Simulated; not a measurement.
# KF: a single-point run

The task is a single-point run on KF. The structure is shown as the input types it. The cell is built on a prototype (zincblende) and needn't be the phase found in nature.

Computed with an electronic-structure code (density functional or hybrid calculation with the settings of its input, plane waves (as first typed), unless a step's input says otherwise).

6 further runs of the same task are left out: 1 for a known fault of the program, 5 that didn't finish.

## 1. Starting point

Symmetry: F-43m, No. 216, cubic system. The conventional cell has a = 5.871 Å, b = 5.871 Å, c = 5.871 Å, α = 90.00°, β = 90.00°, γ = 90.00°. K (site symmetry -43m) is surrounded by 4 F at 2.54 Å. F (site symmetry -43m) is surrounded by 4 K at 2.54 Å.

As a file:

```cif
data_structure
_symmetry_space_group_name_H-M 'F-43m'
_symmetry_Int_Tables_number 216
_cell_length_a 5.8708
_cell_length_b 5.8708
_cell_length_c 5.8708
_cell_angle_alpha 90.000
_cell_angle_beta 90.000
_cell_angle_gamma 90.000
_cell_volume 202.35
loop_
_atom_site_label
_atom_site_type_symbol
_atom_site_symmetry_multiplicity
_atom_site_Wyckoff_symbol
_atom_site_fract_x
_atom_site_fract_y
_atom_site_fract_z
_atom_site_occupancy
K1 K 4 a 0.00000 0.00000 0.00000 1
F1 F 4 d 0.25000 0.25000 0.75000 1
```

## 2. Input and run

Contents of input.yaml:

```yaml
crystal:
  lattice:
    - [0.0, 2.9354014298, 2.9354014298]
    - [2.9354014298, 0.0, 2.9354014298]
    - [2.9354014298, 2.9354014298, 0.0]
  atoms:
    - { symbol: K, position: [0.0, 0.0, 0.0] }
    - { symbol: F, position: [0.25, 0.25, 0.25] }
kpoints:
  mp_grid: { grid: [6, 6, 6] }
hamiltonian:
  xc: pbe
scf:
  occupations: { method: fixed }
  n_extra_bands: 4
  max_iter: 73
output:
  forces: true
  stress: true
  eigenvalues: true
basis:
  ecutrho_ratio: 1
```

On the command line:

```bash
dft run input.yaml --threads 4 --pin off --max-ram 3686MiB --backend cpu --events-out ev --progress --plain --runs-dir out
```

**Question.** How will this run end, and is anything wrong with its input?

The run converged and reported no error, with warnings (cutoff below recommended). Its log warns: «basis.ecutrho_ratio = 1 (ecutrho = 420 eV) is below the records' recommended 1680 eV»

Look at the input: basis.ecutrho_ratio is 1. The density cutoff must be at least four times the energy cutoff of the waves.

Run again and compare: delete basis.ecutrho_ratio (the default then holds).

Run times: of two timed runs behind this (inputs of 2 atoms), the shorter took 0.31 s of wall time and the longer 0.47 s, on 4 threads of Arm Neoverse V2. Among them: PBE single point, 0.47 s. The hosts were shared, and the program was a development build.
